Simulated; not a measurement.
Crystal: TiAs.

```
Ti As
1.0
     3.58633    0.00000    0.00000
     0.00000    3.58633    0.00000
     0.00000    0.00000    2.80932
Ti As
1 1
Direct
  0.00000 0.00000 0.00000
  0.50000 0.50000 0.00000
```

The cell was built by a generator and needn't be a form met in nature.

| Property | Result |
| --- | --- |
| Program | unnamed code |
| Task | relaxation of cell and atoms |
| Functional | HSEsol |
| Potentials or basis | built-in PAW |
| Cutoff | 420 eV (not typed: the program's choice for these potentials) |
| k mesh | 4 × 4 × 5 |
| Occupations | fermi-dirac, width 0.05 eV |
| Spin | no spin polarisation |

At the start: volume 18.07 Å³/atom.

Q: Where does the relaxation end?

A: It ends after 5 steps and the volume is 18.47 Å³/atom (+2.2 %); space group P4/mmm (No. 123, to 0.05 Å).

Step by step:
```
step  energy change (eV)  largest force (eV/Å)  volume (Å³)
   1              0.0000                0.0000        36.13
   2             -0.0640                0.0000        37.07
   3             -0.0642                0.0000        36.96
   4             -0.0642                0.0000        36.94
   5             -0.0645                0.0000        36.94
```

Final structure:
```
Ti As
1.0
     3.54370    0.00000    0.00000
     0.00000    3.54370    0.00000
     0.00000    0.00000    2.94151
Ti As
1 1
Direct
  0.00000 0.00000 0.00000
  0.50000 0.50000 0.00000
```

Caveat: the k mesh is coarse (spacing up to 0.45 Å⁻¹), so the values aren't converged, least of all with exact exchange; the plane-wave basis is chosen anew once the cell has moved, so the energies of steps on either side of that aren't comparable; the PAW data sets come from PBE, with cores solved anew for the run's functional, which leaves a small shift of forces and pressure.

The HSEsol cell relaxation behind this (2 atoms in its input) took 31 s on one NVIDIA H100 GPU, with 2 threads of AMD EPYC 7R13 (Zen 3). The host was shared with other jobs. The program was a development build.
